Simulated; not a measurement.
All numbers below come from an electronic-structure code, DFT PBE, scalar-relativistic, plane waves, PAW, and for the lanthanide a 4f-in-core norm-conserving potential. All cells share a 690 eV cutoff and Γ-centred k meshes spaced at most about 0.3 Å⁻¹ (about 0.25 or finer for metals, 2π included). No spin polarisation.

All energies are static (0 K, no zero-point motion).

Problem. Which of these relaxed structures of HoGe4Bi is the lowest in energy?
A.

```
CELL_PARAMETERS angstrom
0.00000 4.02455 4.02455
4.02455 0.00000 4.02455
4.02455 4.02455 0.00000
ATOMIC_POSITIONS crystal
Ho 0.75000 0.75000 0.75000
Ge 0.87528 0.37491 0.37491
Ge 0.37491 0.87528 0.37491
Ge 0.37491 0.37491 0.87528
Ge 0.37491 0.37491 0.37491
Bi 0.00000 0.00000 0.00000
```

B.

```
CELL_PARAMETERS angstrom
2.48409 -5.18759 0.00000
2.48409 5.18759 0.00000
0.00000 0.00000 5.14218
ATOMIC_POSITIONS crystal
Ho 0.00000 0.00000 0.00000
Ge 0.70267 0.29733 0.00000
Ge 0.18530 0.81469 0.50000
Ge 0.81469 0.18530 0.50000
Ge 0.29733 0.70267 0.00000
Bi 0.50000 0.50000 0.50000
```

C.

```
CELL_PARAMETERS angstrom
4.98696 0.00000 0.00000
-2.49348 4.31883 0.00000
0.00000 0.00000 6.18169
ATOMIC_POSITIONS crystal
Ho 0.00000 0.00000 0.00000
Ge 0.33333 0.66667 0.75365
Ge 0.33333 0.66667 0.24635
Ge 0.66667 0.33333 0.75365
Ge 0.66667 0.33333 0.24635
Bi 0.00000 0.00000 0.50000
```

Solution. B. The next of these, A, lies 14 meV/atom higher. Forms: B Cmmm; A F-43m; C P6/mmm. Counting Ge atoms around Bi and Ho (those within 1.25 times the shortest such distance or 1.15 times the sum of covalent radii, 1.27 where that leaves under three; the shortest distance is added where it exceeds 1.18 times the sum of covalent radii): B has Ho 10, Bi 10; A has Ho 12, Bi 12 from 3.3 Å; C has Ho 12, Bi 12 from 3.3 Å. All come from invented guesses.

For metals, differences of a few meV/atom aren't resolved. Spin–orbit coupling, which can matter for Bi, is left out. Cells relaxed within their symmetry can be saddle points. Some structure types and database cells were kept out of the candidates from the start, so a known form may be missing.

The lanthanide is trivalent by construction, without f bands, f moments or other valences.
